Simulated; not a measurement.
All numbers below come from DFT PBE, scalar-relativistic, plane waves, PAW. All cells share a 420 eV cutoff and Γ-centred k meshes spaced at most about 0.3 Å⁻¹ (about 0.25 or finer for metals, 2π included). No spin polarisation.

Each guess is relaxed in cell and atoms at zero pressure, on a coarse mesh first where it starts far from rest and then on a converged one. The steps can't lower the symmetry of the start, but it can rise. Energies are static (0 K, no zero-point motion).

Two unrelaxed guesses for MgCd₂Te₃:

A.

Space group P6/mmm (No. 191). a = 6.366 Å, b = 6.366 Å, c = 5.245 Å, α = 90.00°, β = 90.00°, γ = 120.00°
| atom | site | symmetry | x | y | z |
| --- | --- | --- | --- | --- | --- |
| Mg | 1a | 6/mmm | 0.0000 | 0.0000 | 0.0000 |
| Cd | 2c | -6m2 | 0.3333 | 0.6667 | 0.0000 |
| Te | 3g | mmm | 0.5000 | 0.0000 | 0.5000 |

B.

Space group P-3m1 (No. 164). a = 4.304 Å, b = 4.304 Å, c = 21.027 Å, α = 90.00°, β = 90.00°, γ = 120.00°
```tsv
atom	site	symmetry	x	y	z
Mg	2c	3m.	0.0000	0.0000	0.1667
Cd	1b	-3m.	0.0000	0.0000	0.5000
Cd	1a	-3m.	0.0000	0.0000	0.0000
Cd	2c	3m.	0.0000	0.0000	0.3333
Te	2d	3m.	0.3333	0.6667	0.0833
Te	2d	3m.	0.3333	0.6667	0.4167
Te	2d	3m.	0.3333	0.6667	0.7500
```

Task: Which guess leads to the lower structure, and by how much?

Result: B ends lower, by 0.67 eV/atom. A: P6/mmm at 30.7 Å³/atom → P6/mmm at 32.0 Å³/atom; B: P-3m1 at 28.1 Å³/atom → P-3m1 at 28.3 Å³/atom. Counting Te atoms around Cd and Mg (those within 1.25 times the shortest such distance or 1.15 times the sum of covalent radii, 1.27 where that leaves under three; the shortest distance is added where it exceeds 1.18 times the sum of covalent radii), the end of A has Mg 12 from 4.2 Å, Cd 6 and the end of B has Mg 6, Cd 6. End of A. Conventional cell: a = 6.680 Å, c = 4.971 Å. Around Mg lie 6 Cd at 3.86 Å and 12 Te at 4.16 Å; around Cd lie 6 Te at 3.15 Å, 3 Mg at 3.86 Å and 3 Cd at 3.86 Å; Te has 4 Cd at 3.15 Å, 4 Te at 3.34 Å and 4 Mg at 4.16 Å. End of B. Conventional cell: a = 4.313 Å, c = 21.094 Å. Mg is surrounded by 6 Te at 3.00–3.01 Å and 2 Cd at 3.47–3.48 Å; Cd on a site of symmetry -3m has 6 Te at 3.07 Å and 2 Cd at 3.59 Å; around Te on its first site lie 3 Mg at 3.00 Å and 3 Cd at 3.07 Å; 4 more sites not described.

Ends held by symmetry can be saddle points. Neither end is the lowest form computed: that has Mg and Cd ordered on zinc blende sites, space group I-4m2 (No. 119) and lies 158 meV/atom below the better end. These runs have no spin–orbit coupling, which can matter for Te. Some structure types and database cells were kept out of the candidates from the start, so a known form may be missing.
